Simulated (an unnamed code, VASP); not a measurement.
# H3OF in VASP and in the unnamed code

Contents of INCAR:

```
SYSTEM = H3OF
ALGO = Fast
EDIFF = 1E-8
ENCUT = 520
GGA = PE
ISIF = 2
ISMEAR = 0
LASPH = .TRUE.
LCHARG = .FALSE.
LEFG = .TRUE.
LREAL = Auto
LWAVE = .FALSE.
NBANDS = 90
NELM = 100
PREC = Accurate
SIGMA = 0.01
```

File KPOINTS:

```
k-points
0
G
  3 3 3
  0 0 0
```

Contents of POSCAR:

```
H3OF
1.0
    0.0000000000      4.1720000000      6.1950000000
    6.2100000000      0.0000000000      6.1950000000
    6.2100000000      4.1720000000      0.0000000000
H O F
24 8 8
Direct
    0.1651844790      0.0994493996      0.2888331723
    0.6651844790      0.5994493996      0.7888331723
    0.5994493996      0.1651844790      0.9465329491
    0.0994493996      0.6651844790      0.4465329491
    0.6965329491      0.5388331723      0.3494493996
    0.1965329491      0.0388331723      0.8494493996
    0.5388331723      0.1965329491      0.4151844790
    0.0388331723      0.6965329491      0.9151844790
    0.3348155210      0.4005506004      0.2111668277
    0.8348155210      0.9005506004      0.7111668277
    0.9005506004      0.3348155210      0.5534670509
    0.4005506004      0.8348155210      0.0534670509
    0.8034670509      0.9611668277      0.1505506004
    0.3034670509      0.4611668277      0.6505506004
    0.9611668277      0.3034670509      0.0848155210
    0.4611668277      0.8034670509      0.5848155210
    0.9974585787      0.0501519808      0.2525414213
    0.4974585787      0.5501519808      0.7525414213
    0.5501519808      0.9974585787      0.1998480192
    0.0501519808      0.4974585787      0.6998480192
    0.9498480192      0.5025414213      0.3001519808
    0.4498480192      0.0025414213      0.8001519808
    0.5025414213      0.4498480192      0.2474585787
    0.0025414213      0.9498480192      0.7474585787
    0.0044826605      0.1682512788      0.2455173395
    0.5044826605      0.6682512788      0.7455173395
    0.6682512788      0.0044826605      0.0817487212
    0.1682512788      0.5044826605      0.5817487212
    0.8317487212      0.4955173395      0.4182512788
    0.3317487212      0.9955173395      0.9182512788
    0.4955173395      0.3317487212      0.2544826605
    0.9955173395      0.8317487212      0.7544826605
    0.3876428826      0.9894854275      0.3623571174
    0.8876428826      0.4894854275      0.8623571174
    0.4894854275      0.3876428826      0.7605145725
    0.9894854275      0.8876428826      0.2605145725
    0.0105145725      0.1123571174      0.7394854275
    0.5105145725      0.6123571174      0.2394854275
    0.1123571174      0.5105145725      0.1376428826
    0.6123571174      0.0105145725      0.6376428826
```

Input for the unnamed code:

```yaml
crystal:
  lattice:
    - [0.0, 4.172, 6.195]
    - [6.21, 0.0, 6.195]
    - [6.21, 4.172, 0.0]
  atoms:
    - { symbol: H, position: [0.165184479, 0.0994493996, 0.2888331723] }
    - { symbol: H, position: [0.665184479, 0.5994493996, 0.7888331723] }
    - { symbol: H, position: [0.5994493996, 0.165184479, 0.9465329491] }
    - { symbol: H, position: [0.0994493996, 0.665184479, 0.4465329491] }
    - { symbol: H, position: [0.6965329491, 0.5388331723, 0.3494493996] }
    - { symbol: H, position: [0.1965329491, 0.0388331723, 0.8494493996] }
    - { symbol: H, position: [0.5388331723, 0.1965329491, 0.415184479] }
    - { symbol: H, position: [0.0388331723, 0.6965329491, 0.915184479] }
    - { symbol: H, position: [0.334815521, 0.4005506004, 0.2111668277] }
    - { symbol: H, position: [0.834815521, 0.9005506004, 0.7111668277] }
    - { symbol: H, position: [0.9005506004, 0.334815521, 0.5534670509] }
    - { symbol: H, position: [0.4005506004, 0.834815521, 0.0534670509] }
    - { symbol: H, position: [0.8034670509, 0.9611668277, 0.1505506004] }
    - { symbol: H, position: [0.3034670509, 0.4611668277, 0.6505506004] }
    - { symbol: H, position: [0.9611668277, 0.3034670509, 0.084815521] }
    - { symbol: H, position: [0.4611668277, 0.8034670509, 0.584815521] }
    - { symbol: H, position: [0.9974585787, 0.0501519808, 0.2525414213] }
    - { symbol: H, position: [0.4974585787, 0.5501519808, 0.7525414213] }
    - { symbol: H, position: [0.5501519808, 0.9974585787, 0.1998480192] }
    - { symbol: H, position: [0.0501519808, 0.4974585787, 0.6998480192] }
    - { symbol: H, position: [0.9498480192, 0.5025414213, 0.3001519808] }
    - { symbol: H, position: [0.4498480192, 0.0025414213, 0.8001519808] }
    - { symbol: H, position: [0.5025414213, 0.4498480192, 0.2474585787] }
    - { symbol: H, position: [0.0025414213, 0.9498480192, 0.7474585787] }
    - { symbol: O, position: [0.0044826605, 0.1682512788, 0.2455173395] }
    - { symbol: O, position: [0.5044826605, 0.6682512788, 0.7455173395] }
    - { symbol: O, position: [0.6682512788, 0.0044826605, 0.0817487212] }
    - { symbol: O, position: [0.1682512788, 0.5044826605, 0.5817487212] }
    - { symbol: O, position: [0.8317487212, 0.4955173395, 0.4182512788] }
    - { symbol: O, position: [0.3317487212, 0.9955173395, 0.9182512788] }
    - { symbol: O, position: [0.4955173395, 0.3317487212, 0.2544826605] }
    - { symbol: O, position: [0.9955173395, 0.8317487212, 0.7544826605] }
    - { symbol: F, position: [0.3876428826, 0.9894854275, 0.3623571174] }
    - { symbol: F, position: [0.8876428826, 0.4894854275, 0.8623571174] }
    - { symbol: F, position: [0.4894854275, 0.3876428826, 0.7605145725] }
    - { symbol: F, position: [0.9894854275, 0.8876428826, 0.2605145725] }
    - { symbol: F, position: [0.0105145725, 0.1123571174, 0.7394854275] }
    - { symbol: F, position: [0.5105145725, 0.6123571174, 0.2394854275] }
    - { symbol: F, position: [0.1123571174, 0.5105145725, 0.1376428826] }
    - { symbol: F, position: [0.6123571174, 0.0105145725, 0.6376428826] }
kpoints:
  mp_grid: { grid: [3, 3, 3] }
scf:
  occupations: { method: fixed }
hamiltonian:
  xc: pbe
  pseudopotentials: { kind: paw }
output:
  forces: true
  efg:
    quadrupole_moments_barn: { H: 0.00285783, O: -0.02558 }
    contact_densities: true
  core_levels:
    shells: { F: "1s", O: "1s" }
    counted_from: valence_top
    eps_inf: [1.837, 2.092, 2.006]
```

Alike in both runs: task electric field gradients; functional PBE; k mesh 3 × 3 × 3; no spin polarisation.

|  | VASP | unnamed code |
| --- | --- | --- |
| version | VASP 6.6.1 | unnamed code |
| potentials or method | VASP PAW PBE potentials, release 64 (H, O, F) | plane-wave PAW, scalar-relativistic |
| plane-wave cutoff (eV) | 520 | 420 |
| occupations | gaussian, width 0.01 eV | fixed |
| valence electrons in the cell | 128 | 128 |

The unnamed code gave:

- gap on the k mesh at the Fermi level (eV): 6.89
- rms of the force components (eV/Å): 0.004
- Vzz of the field gradient on the site that differs most (V/Å²): -116.2

Q: Which values does VASP return?

A: gap on the k mesh at the Fermi level (eV): 6.87; rms of the force components (eV/Å): 0.029; Vzz of the field gradient on the site that differs most (V/Å²): -114.1.

Atom by atom the forces differ by 0.028 eV/Å (rms over components).

Time and hardware:

|  | VASP | unnamed code |
| --- | --- | --- |
| wall time | not given | 128 s |
| run on | 1 core | 1 thread |
| processor | AMD EPYC 9R14 (Zen 4) | Intel Xeon 6975P-C (Granite Rapids) |
| launch command | `mpirun -np 1 vasp_std > vasp.out` | `dft run input.yaml --threads 1 --pin off --max-ram 3072MiB --backend cpu --events-out ev --progress --plain --runs-dir out` |

Each time is that of a single run on a host shared with other jobs, which can slow it. A run may also have computed things that aren't shown. The unnamed code was a development build.
